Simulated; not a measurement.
# One slab under several functionals: fcc Rh (110), 5 layers

All-electron LAPW, scalar-relativistic, no spin–orbit coupling; no spin polarisation. Each functional has its own bulk lattice constant and relaxed 1×1 slab, with 16 to 20 Å of vacuum and a dipole correction.

```
functional  area (Å²)  γ (J/m²)  Φ (eV)  Δd12 (%)
       LDA       9.97      3.08       ?     -12.4
    PBEsol      10.11         ?    4.64     -12.2
    r²SCAN      10.22      2.63    4.52     -12.9
```

Give the missing entry: row "LDA", column "Φ (eV)".

4.90.

Give the missing entry: row "PBEsol", column "γ (J/m²)".

2.86.

Time and hardware: 9 timed runs behind this took 15 s to 5.7 min of wall time each (median 2.4 min), on 2 threads of Intel Xeon 6975P-C (Granite Rapids) or Intel Xeon Platinum 8488C (Sapphire Rapids). Shared hosts; development build.
